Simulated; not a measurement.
## Relaxing Zn₃CdS₄

Computed with DFT PBE, scalar-relativistic, plane waves, PAW. Cutoff 420 eV, Γ-centred k mesh, Gaussian smearing, no spin polarisation in the final step.

Zn₃CdS₄ was placed on the sites of a reported Tl3VS4 cell (I-43m, No. 217), with Cd in place of V, Zn in place of Tl, at a guessed volume.

```
Zn Cd S
1.0
    -3.56632    3.56632    3.56632
     3.56632   -3.56632    3.56632
     3.56632    3.56632   -3.56632
Zn Cd S
3 1 4
Direct
  0.00000 0.50000 0.50000
  0.50000 0.00000 0.50000
  0.50000 0.50000 0.00000
  0.00000 0.00000 0.00000
  0.33400 0.33400 0.33400
  0.66600 0.00000 0.00000
  0.00000 0.00000 0.66600
  0.00000 0.66600 0.00000
```

Cell and atoms relax at zero pressure; the relaxation can't lower the symmetry of the start. After a coarse first stage the cell is made exact in the group found at 0.06 Å.

Formation energies are uncorrected and refer to the elements' standard structures at the same level.

(1) Which crystal results?

(2) What are its volume, energy, density and gap?

Answers

(1) It keeps I-43m (No. 217). Conventional cell: a = 6.601 Å. Around Zn lie 4 S at 2.75 Å, 4 S at 3.02 Å, 2 Cd at 3.30 Å and 4 Zn at 3.30 Å; Cd is coordinated by 4 S at 2.45 Å; S is coordinated by 1 Cd at 2.45 Å and 3 Zn at 2.75 Å (next Zn at 3.02 Å).

```cif
data_structure
_symmetry_space_group_name_H-M 'I-43m'
_symmetry_Int_Tables_number 217
_cell_length_a 6.6007
_cell_length_b 6.6007
_cell_length_c 6.6007
_cell_angle_alpha 90.000
_cell_angle_beta 90.000
_cell_angle_gamma 90.000
_cell_volume 287.59
loop_
_atom_site_label
_atom_site_type_symbol
_atom_site_symmetry_multiplicity
_atom_site_Wyckoff_symbol
_atom_site_fract_x
_atom_site_fract_y
_atom_site_fract_z
_atom_site_occupancy
Zn1 Zn 6 b 0.50000 0.00000 0.00000 1
Cd1 Cd 2 a 0.00000 0.00000 0.00000 1
S1 S 8 c 0.21439 0.21439 0.21439 1
```

(2) The volume per atom is 17.97 Å³, the density is 5.04 g/cm³ and the energy over the elements is -0.05 eV/atom. The gap on the 8×8×8 mesh is 0 eV (a metal).

The final run used a 8×8×8 mesh on its 8-atom cell and 0.10 eV smearing. The k mesh leaves about 4 meV/atom of noise in metals. Symmetry constrained the relaxation, so the result can be a saddle point.

Closed-shell ions balance this formula, so the missing gap can be the error of a semilocal functional.

Cost: 3 runs of about 2.1 core-minutes in all, on Arm Neoverse V2 (shared hosts).